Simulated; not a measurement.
# Ga₂PtS₄ (P3m1) at 4 levels of theory

One geometry, relaxed with PBE; plane waves with PAW potentials, scalar-relativistic unless the row names spin-orbit coupling. No spin polarisation but for the spin–orbit row. Gaps are the least over mesh and band path; pressure is positive in compression, and isn't given for hybrids.

```cif
data_structure
_symmetry_space_group_name_H-M 'P3m1'
_symmetry_Int_Tables_number 156
_cell_length_a 3.6018
_cell_length_b 3.6018
_cell_length_c 15.1229
_cell_angle_alpha 90.000
_cell_angle_beta 90.000
_cell_angle_gamma 120.000
_cell_volume 169.90
loop_
_atom_site_label
_atom_site_type_symbol
_atom_site_symmetry_multiplicity
_atom_site_Wyckoff_symbol
_atom_site_fract_x
_atom_site_fract_y
_atom_site_fract_z
_atom_site_occupancy
Ga1 Ga 1 b 0.33333 0.66667 0.41832 1
Ga2 Ga 1 b 0.33333 0.66667 0.58169 1
Pt1 Pt 1 a 0.00000 0.00000 0.99999 1
S1 S 1 c 0.66667 0.33333 0.91973 1
S2 S 1 b 0.33333 0.66667 0.08025 1
S3 S 1 a 0.00000 0.00000 0.34582 1
S4 S 1 a 0.00000 0.00000 0.65419 1
```

```json
{"level": "PBE", "cutoff (eV)": "420", "k mesh": "12×12×2", "gap (eV)": "1.53", "pressure (GPa)": "0.0"}
{"level": "r2SCAN", "cutoff (eV)": "500", "k mesh": "12×12×2", "gap (eV)": "1.71", "pressure (GPa)": "-2.0"}
{"level": "HSE06", "cutoff (eV)": "420", "k mesh": "6×6×2", "gap (eV)": "2.26", "pressure (GPa)": "-"}
{"level": "PBE with spin-orbit coupling", "cutoff (eV)": "420", "k mesh": "12×12×2", "gap (eV)": "1.55", "pressure (GPa)": "0.0"}
```

Spin-orbit coupling matters for the bands of heavy elements and enters only rows that name it. The cell holds layers, chains or molecules and no dispersion correction was added, so their binding is poorly described.

The structure comes from a proposed guess; another structure or a mixture of phases may lie lower.

Wall time of the runs with 7 atoms in the input, where recorded: PBE cell relaxation (2 runs), 16 to 59 s each; PBE single point, 3.8 min; r2SCAN single point, 5.9 min; PBE single point with spin-orbit coupling, 9.1 min; HSE06 single point, 34 min. They ran on one thread of Arm Neoverse V1. Launch command: `dft run input.yaml --threads 1 --pin off --max-ram 2560MiB --backend cpu --events-out ev --progress --plain --runs-dir out`. The times give a sense of scale, and aren't a controlled comparison. The hosts were shared, so the times are rough. The program was a development build.
